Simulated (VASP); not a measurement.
# Mg: kinetic-energy density

Mg, P6_3/mmc (no. 194), 2 atoms in the cell. PBE; PAW potentials Mg (PBE set).

## Input

INCAR:
```
PREC = Accurate
ENCUT = 520
EDIFF = 1E-7
ISMEAR = 1
SIGMA = 0.1
LREAL = F
LASPH = T
ALGO = Normal
NELM = 100
ISIF = 2
LWAVE = F
LCHARG = T
LTAU = T
```

KPOINTS:
```
k-points
0
Gamma
  8 8 5
```

POSCAR:
```
Mg
1.0
    3.2093000000      0.0000000000      0.0000000000
   -1.6046500000      2.7793353284      0.0000000000
    0.0000000000      0.0000000000      5.2103000000
Mg
2
Direct
    0.6666666667      0.3333333333      0.7500000000
    0.3333333333      0.6666666667      0.2500000000
```

Commands:
```
cat potpaw_PBE.64/Mg/POTCAR > POTCAR
mpirun -np 1 vasp_std > vasp.out
```

## Result

- Kinetic energy of the pseudo orbitals (eV): 18.34

VASP 6.6.1 took 4.7 s on 1 core (Intel Xeon Platinum 8488C (Sapphire Rapids)), a shared host.
